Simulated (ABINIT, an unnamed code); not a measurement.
This is a calculation of GaF for ABINIT 10.8.3 (patched build). 

Contents of run.abi:

```
# Pseudopotentials
pp_dirpath "./"
pseudos "Ga.GGA_PBE-JTH.xml, F.GGA_PBE-JTH.xml"

# Structure
structure "poscar:POSCAR"
natom 2

# Plane-wave basis
ecut 23.0
pawecutdg 45.0
pawxcdev 0

# k points
kptopt 1
ngkpt 9 9 9
nshiftk 1
shiftk 0.0 0.0 0.0

# Exchange and correlation
ixc 11

# Bands and occupations
nband 14
occopt 3
tsmear 0.05 eV

# SCF cycle
nstep 100
tolvrs 1.0e-9

# Output
iomode 3
prtwf 0
prteig 0
prtebands 0
prtden 1
prtvha 1
prtvclmb 1
prtpot 1
```

The input POSCAR:

```
GaF
1.0
    0.0000000000      2.5769602800      2.5769602800
    2.5769602800      0.0000000000      2.5769602800
    2.5769602800      2.5769602800      0.0000000000
Ga F
1 1
Direct
    0.2500000000      0.2500000000      0.2500000000  Ga
    0.0000000000      0.0000000000      0.0000000000  F
```

Potentials or basis: JTH PAW PBE v2.0.

Command:

```sh
$ abinit run.abi > log 2>&1
```

Problem. Translate it to the unnamed code. Potentials or basis there: unnamed-code PAW (earlier soft set), cutoff 420 eV.

Solution. As run (cutoffs and basis follow the program's own potentials, and thresholds, step limits or extra output files can differ):

input.yaml

```yaml
crystal:
  lattice:
    - [0.0, 2.57696028, 2.57696028]
    - [2.57696028, 0.0, 2.57696028]
    - [2.57696028, 2.57696028, 0.0]
  atoms:
    - { symbol: Ga, position: [0.25, 0.25, 0.25] }
    - { symbol: F, position: [0.0, 0.0, 0.0] }
hamiltonian:
  xc: pbe
  pseudopotentials: { kind: paw, paw: { folder: soft_1 } }
kpoints:
  mp_grid: { grid: [9, 9, 9] }
scf:
  occupations: { method: fermi_dirac, width: 0.05 }
output:
  forces: true
  stress: true
  eigenvalues: true
```

Potentials or basis: unnamed-code PAW soft_1.

The run is started by

```sh
$ dft run input.yaml --threads 1 --pin off --max-ram 3584MiB --backend cpu --events-out ev --progress --plain --runs-dir out
```

Both were run:

|  | ABINIT | unnamed code |
| --- | --- | --- |
| Pressure | 14.3 GPa | 14.5 GPa |

The unnamed code's pressure holds a Pulay term of +0.21 GPa for its cutoff of 420 eV, which the other run lacks.

Where the unnamed code's input types no cutoff or centring, it takes its own default and a Γ-centred mesh.

The cell lies far from this level's equilibrium.

Pressure is positive in compression.

Wall-clock times with 2 atoms in the input: PBE single point in the unnamed code, 1.3 s on one thread of Intel Xeon at 2.3 GHz. The hosts were shared, so the times are rough. The unnamed code was a development build.
